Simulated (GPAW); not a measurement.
# Ge (P4/mmm) in GPAW: relaxation of the atoms with PBE

Aim: the relaxation of the atoms of Ge with PBE.

Program: GPAW 26.7.0. These are calculated values, not measurements. Logs are shortened: lines on timing, memory, paths and dates and some standing lists are left out, and cuts for length are marked. The log counts tension as positive stress, the text compression.

## (1) The cell of the first run

Symmetry: P4/mmm, No. 123, tetragonal system. The conventional cell has a = 5.031 Å, b = 5.031 Å, c = 2.655 Å, α = 90.00°, β = 90.00°, γ = 90.00°. Around Ge (site symmetry 4/mmm) lie 6 Ge at 2.52 to 2.66 Å. Around Ge (site symmetry mmm) lie 4 Ge at 2.52 to 2.66 Å.

The cell was built by a generator and needn't be a form met in nature.

## (2) Relaxation of the atoms, PBE (strain = -0.04)

Input file run.py:

```python
from ase.io import read, write
from ase.optimize import BFGS
from gpaw import GPAW, PW

atoms = read('Ge.xyz')

calc = GPAW(mode=PW(600),
            xc='PBE',
            kpts={'size': (5, 5, 10), 'gamma': True},
            occupations={'name': 'fermi-dirac', 'width': 0.05},
            nbands=15,
            convergence={'density': 1e-05, 'forces': 0.0001},
            maxiter=150,
            txt='gpaw.txt')
atoms.calc = calc
opt = BFGS(atoms, trajectory='relax.traj', logfile='-')
done = opt.run(fmax=0.02, steps=60)
calc.write('gs.gpw')
write('result.traj', atoms)
print('Converged:', done)
print('Cell:', atoms.cell.cellpar().round(4))
print('Volume:', round(atoms.get_volume(), 4))
print(atoms.get_scaled_positions().round(5))
```

Input file Ge.xyz:

```xyz
3
Lattice="5.0309568000 0.0000000000 0.0000000000 0.0000000000 5.0309568000 0.0000000000 0.0000000000 0.0000000000 2.6553600000" Properties=species:S:1:pos:R:3 pbc="T T T"
Ge     0.0000000000      0.0000000000      0.0000000000
Ge     0.0000000000      2.5154784000      0.0000000000
Ge     2.5154784000      0.0000000000      0.0000000000
```

Potentials or basis: GPAW PAW data sets (gpaw-data 1.2.1), pw.

Command:

```
$ OMP_NUM_THREADS=1 python run.py
```

gpaw.txt:

```text
__  _  _
 | _ |_)|_||  |
 |__||  | ||/\| - 26.7.0

Input parameters:
  mode=PW(ecut=600.0),
  convergence={'density': 1e-05, 'forces': 0.0001},
  kpts=MonkhorstPack(size=(5, 5, 10), gamma=True),
  maxiter=150,
  nbands=15,
  occupations=Occupations(name='fermi-dirac', width=0.05),
  xc=XC(name='PBE')

Diagonalizing LCAO Hamiltonian
Converting LCAO to pw mode
    .-----------.
   /|           |
  / |           |
 *  .-----------.
 | Ge          /
 |/           /
 Ge----Ge----*

Atoms  # Å, Bohr magnetons
|   | symbol |        x |        y |        z |    initial magnetic moments |
|---|--------|----------|----------|----------|-----------------------------|
| 0 |     Ge | 0.000000 | 0.000000 | 0.000000 | ( 0.0000,  0.0000,  0.0000) |
| 1 |     Ge | 0.000000 | 2.515478 | 0.000000 | ( 0.0000,  0.0000,  0.0000) |
| 2 |     Ge | 2.515478 | 0.000000 | 0.000000 | ( 0.0000,  0.0000,  0.0000) |

Unit cell  # Å
| periodic |        x |        y |        z |  lengths |    angles |
|----------|----------|----------|----------|----------|-----------|
|      yes | 5.030957 | 0.000000 | 0.000000 | 5.030957 | 90.000000 |
|      yes | 0.000000 | 5.030957 | 0.000000 | 5.030957 | 90.000000 |
|      yes | 0.000000 | 0.000000 | 2.655360 | 2.655360 | 90.000000 |

Number of symmetries: 16
Symmetry operations  # r_c * U_cc + t_c -> r_c
|    | kind |            matrix            |
|----|------|------------------------------|
|  0 |  E   |  1, 0, 0,  0, 1, 0,  0, 0, 1 |
|  1 |  σ   |  1, 0, 0,  0, 1, 0,  0, 0,-1 |
|  2 |  σ   |  1, 0, 0,  0,-1, 0,  0, 0, 1 |
|  3 |  C2  |  1, 0, 0,  0,-1, 0,  0, 0,-1 |
|  4 |  σ   |  0, 1, 0,  1, 0, 0,  0, 0, 1 |
|  5 |  C2  |  0, 1, 0,  1, 0, 0,  0, 0,-1 |
|  6 |  C4  |  0, 1, 0, -1, 0, 0,  0, 0, 1 |
|  7 |  S4  |  0, 1, 0, -1, 0, 0,  0, 0,-1 |
|  8 |  C4  |  0,-1, 0,  1, 0, 0,  0, 0, 1 |
|  9 |  S4  |  0,-1, 0,  1, 0, 0,  0, 0,-1 |
| 10 |  σ   |  0,-1, 0, -1, 0, 0,  0, 0, 1 |
| 11 |  C2  |  0,-1, 0, -1, 0, 0,  0, 0,-1 |
| 12 |  σ   | -1, 0, 0,  0, 1, 0,  0, 0, 1 |
| 13 |  C2  | -1, 0, 0,  0, 1, 0,  0, 0,-1 |
| 14 |  C2  | -1, 0, 0,  0,-1, 0,  0, 0, 1 |
| 15 |  i   | -1, 0, 0,  0,-1, 0,  0, 0,-1 |

BZ-sampling:
  Number of BZ points: 250
  Number of IBZ points: 36

  Monkhorst-Pack size: [5, 5, 10]
  Monkhorst-Pack shift: [0.0, 0.0, 0.05]

K-points  # in reciprocal-cell coordinates
|     |                                coordinates |     weight |
|-----|--------------------------------------------|------------|
|   0 | (  0.00000000,   0.00000000,   0.00000000) | 0.00400000 |
|   1 | (  0.00000000,   0.00000000,   0.10000000) | 0.00800000 |
|   2 | (  0.00000000,   0.00000000,   0.20000000) | 0.00800000 |
|   3 | (  0.00000000,   0.00000000,   0.30000000) | 0.00800000 |
|   4 | (  0.00000000,   0.00000000,   0.40000000) | 0.00800000 |
|   5 | (  0.00000000,   0.00000000,   0.50000000) | 0.00400000 |
|   6 | (  0.20000000,   0.00000000,   0.00000000) | 0.01600000 |
|   7 | (  0.20000000,   0.00000000,   0.10000000) | 0.03200000 |
|   8 | (  0.20000000,   0.00000000,   0.20000000) | 0.03200000 |
|   9 | (  0.20000000,   0.00000000,   0.30000000) | 0.03200000 |
| ... |                                            |            |
|  35 | (  0.40000000,   0.40000000,   0.50000000) | 0.01600000 |

Plane wave coefficients: 2263
Cutoff: 600.0 eV

Spin-components: 1 (collinear spins)
Bands:           15
Projectors:      15
Spin-degeneracy: 2
Datatype:        complex128

Parallelization:
  kpt:    1
  domain: 1
  band:   1

Density:
  Valence electrons: 12.0
  Components: 1
  Grid points: [30 30 16]
  Charge: 0.0  # |e|

Potential:
  Grid points: [30 30 16]

species:
  Ge:
    name:    Germanium
    Z:       32.0
    valence: 4
    core:    28
    charge:  0.0  # [|e|]
    compensation charges:
      type: gauss
      rc: 0.32  # [Å]
      lmax: 2
    cutoffs:
      filter: 1.77  # [Å]
      core: 3.42  # [Å]
    projectors
    | kind |    occ | energy [eV] | rcut [Å] |
    |------|--------|-------------|----------|
    |   4s |  2.000 |     -11.726 |    1.005 |
    |   4p |  2.000 |      -3.896 |    1.005 |
    |    s |        |      15.485 |    1.005 |
    |    p |        |      23.315 |    1.005 |
    |    d |        |       0.000 |    1.005 |

    Using partial waves for Ge as LCAO basis

Reference energy: -171292.913558  # eV

eigensolver:
  PPCG
  Converge bands: occupied
  niter=2

density mixing:
  MSR1-Mixer
  Pratt-step length: 0.05
  Maximum mixing coefficient: 0.75
  Old densities: 10
  SVD Regularization: 0.005
  Good broyden scale: 1.0
  Trust region scale: 1.0
  Backstep threshold: 4.0
  History deletion threshold: 6.0
  Fourier metric: weight=20.0, sigma=0.015

occupation numbers:
  Fermi-Dirac:
    width: 0.0500  # eV

poisson solver:
  ecut: 4800.0  # eV

xc functional:
  name: PBE with 2 nearest neighbor stencil

convergence criteria:
- Maximum integral of absolute [dens]ity change: 1e-05 electrons / valence electron
- Maximum change in the atomic [forces] across last 2 cycles: 0.0001 eV/Ang OR
Maximum error relative to the maximum force is below inf
- Maximum [total energy] change in last 3 cyles: 0.0005 eV / valence electron
- Maximum integral of absolute [eigenst]ate change: 4e-08 eV^2 / valence electron
maximum number of iterations: 150

SCF iterations
|iter     | |      energy | eigst |  dens |force |
|---------|-|-------------|-------|-------|------|
|iter:   1| |  -11.926223 | -0.43 |       |      |
|iter:   2| |  -11.912034 | -2.66 | -1.09 |      |
|iter:   3| |  -11.845210 | -2.85 | -1.12 |      |
|iter:   4| |  -11.844535 | -3.83 | -1.75 |      |
|iter:   5| |  -11.844826c| -4.97 | -2.35 |      |
|iter:   6| |  -11.844819c| -5.77 | -2.85 |      |
|iter:   7| |  -11.844821c| -7.45c| -3.62 |      |
|iter:   8| |  -11.844821c| -8.67c| -4.14 |      |
|iter:   9| |  -11.844821c| -8.04c| -4.74 |      |
|iter:  10| |  -11.844821c| -9.37c| -5.70c|      |
|iter:  11| |  -11.844821c|-10.34c| -6.09c|-24.17c|

Converged in 11 steps
Energy contributions relative to reference atoms: (reference = -171292.913558)

Energy contributions:
  Kinetic:          33.746955
  Coulomb:         -29.728512
  Zero:             -0.002926
  External:          0.000000
  Xc:              -15.853624
  Entropy:          -0.013431
  Spinorbit:         0.000000
  ----------------------------
  Free energy:     -11.851537
  Extrapolated:    -11.844821

dipole moment: (-32.873755, -32.873755, -26.037278)  # |e|*Ang

Fermi level: 5.974
Eigenvalues  # (at kpt = [0.000, 0.000, 0.000])
| band index |      eig [eV] | occ [0-2] |
|------------|---------------|-----------|
|          0 |        -7.080 |     2.000 |
|          1 |        -2.975 |     2.000 |
|          2 |        -0.129 |     2.000 |
|          3 |         0.478 |     2.000 |
|          4 |         0.478 |     2.000 |
|          5 |         6.175 |     0.036 |
|          6 |         6.175 |     0.036 |
|          7 |        10.112 |     0.000 |
|          8 |        10.362 |     0.000 |
|          9 |        13.007 |     0.000 |
|         10 |        15.977 |     0.000 |
|         11 |        15.977 |     0.000 |
|         12 |        16.200 |     0.000 |
|        ... |               |           |
|         14 |        18.414 |     0.000 |

No gap
No difference between direct/indirect transitions

Forces  # eV/Ang
|       x |       y |       z |
|---------|---------|---------|
| 0.00000 | 0.00000 | 0.00000 |  # Ge   0
| 0.00000 | 0.00000 | 0.00000 |  # Ge   1
| 0.00000 | 0.00000 | 0.00000 |  # Ge   2

# Writing to gs.gpw (mode='')
```

It took 21 s on 1 thread of Arm Neoverse V1, shared host; peak memory 0.16 GiB.

What came out:

```
Free energy            : -11.8515 eV
Band gap on the k mesh : none (metal or under the smearing width)
```

Final structure:
```yaml
crystal:
  lattice:
    - [5.03096, 0.00000, 0.00000]
    - [0.00000, 5.03096, 0.00000]
    - [0.00000, 0.00000, 2.65536]
  atoms:
    - { symbol: Ge, position: [0.00000, 0.00000, 0.00000] }
    - { symbol: Ge, position: [0.00000, 0.50000, 0.00000] }
    - { symbol: Ge, position: [0.50000, 0.00000, 0.00000] }
```

Levels at points of the mesh, in eV from the Fermi level:
```
           k point  band 2  band 3  band 4  band 5  band 6  band 7  band 8  band 9  band 10  band 11
(0.00, 0.00, 0.00)   -8.95   -6.10   -5.50   -5.50    0.20    0.20    4.14    4.39     7.03    10.00
(0.00, 0.00, 0.50)   -5.81   -4.59   -2.51   -2.36   -2.36   -1.31   -0.44    3.51     3.51     3.79
```

Caveat: the density grid can change from cell to cell, which puts small steps into energies and stress; the relaxation stopped at its first step, so nothing moved; the real-space grid changes only in steps as the cell moves.
